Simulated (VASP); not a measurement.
## A VASP 6.6.1 single-point calculation on CdTe

INCAR

```
NSW = 0
LCHARG = .FALSE.
LASPH = .TRUE.
EDIFF = 1E-7
PREC = Accurate
GGA = PE
ISMEAR = -1
NELM = 120
NBANDS = 16
SIGMA = 0.02
ENCUT = 520
ISPIN = 2
LREAL = .FALSE.
ISIF = 2
MAGMOM = 1 1
IBRION = -1
LWAVE = .FALSE.
```

KPOINTS

```
KPOINTS created by Atomic Simulation Environment
0
Gamma
6 6 6
0 0 0
```

POSCAR

```
Cd Te
 1.0000000000000000
     0.1190431364000000    3.3005995989999999    3.3005995989999999
     3.3005995989999999    0.1190431364000000    3.3005995989999999
     3.3005995989999999    3.3005995989999999    0.1190431364000000
 Cd  Te
   1   1
Cartesian
  0.0249508207790779  0.0249508207790779  0.0249508207790779
  1.6551097628209219  1.6551097628209219  1.6551097628209219
```

The recommended PBE PAW datasets give the neutral cell 18 valence electrons.

Command

```
mpirun -np 1 vasp_std
```

OSZICAR

```
N       E                     dE             d eps       ncg     rms          rms(c)
DAV:   1     0.101635094236E+03    0.10164E+03   -0.83669E+03  2056   0.979E+02
DAV:   2    -0.105665226154E+01   -0.10269E+03   -0.97361E+02  2512   0.237E+02
DAV:   3    -0.465152743232E+01   -0.35949E+01   -0.35903E+01  2384   0.461E+01
DAV:   4    -0.468603854145E+01   -0.34511E-01   -0.34510E-01  3240   0.399E+00
DAV:   5    -0.468611149896E+01   -0.72958E-04   -0.72957E-04  2480   0.174E-01    0.775E+00
DAV:   6    -0.475118601739E+01   -0.65075E-01   -0.44437E-01  2432   0.745E+00    0.480E+00
DAV:   7    -0.475423623832E+01   -0.30502E-02   -0.10871E-01  2208   0.224E+00    0.293E+00
DAV:   8    -0.475329004142E+01    0.94620E-03   -0.14248E-02  2368   0.855E-01    0.137E+00
DAV:   9    -0.475318546121E+01    0.10458E-03   -0.20783E-03  2232   0.381E-01    0.308E-01
DAV:  10    -0.475343189623E+01   -0.24644E-03   -0.53356E-04  2296   0.179E-01    0.123E-01
DAV:  11    -0.475354190611E+01   -0.11001E-03   -0.16496E-04  2536   0.863E-02    0.621E-02
DAV:  12    -0.475357073367E+01   -0.28828E-04   -0.16149E-05  2480   0.272E-02    0.206E-02
DAV:  13    -0.475358446854E+01   -0.13735E-04   -0.81909E-06  2384   0.167E-02    0.101E-02
DAV:  14    -0.475359303471E+01   -0.85662E-05   -0.99453E-06  2352   0.172E-02    0.361E-03
DAV:  15    -0.475359363749E+01   -0.60277E-06   -0.47639E-07  2704   0.480E-03    0.149E-03
DAV:  16    -0.475359378648E+01   -0.14899E-06   -0.11134E-07  2360   0.171E-03    0.778E-04
DAV:  17    -0.475359380001E+01   -0.13532E-07   -0.89933E-08  2352   0.166E-03
   1 F= -.47535938E+01 E0= -.47535938E+01  d E =-.133839E-08  mag=     0.0000
```

It converged. Results: pressure 2.7 GPa; magnetic moment of the cell 0.00 μB.

On sound settings PBE gives a gap of 0.63 eV on its mesh and a pressure of 2.7 GPa for the intended cell.

The run took about 96 s on one core of a shared host (Intel Xeon Platinum 8488C) and held 0.27 GiB at most.
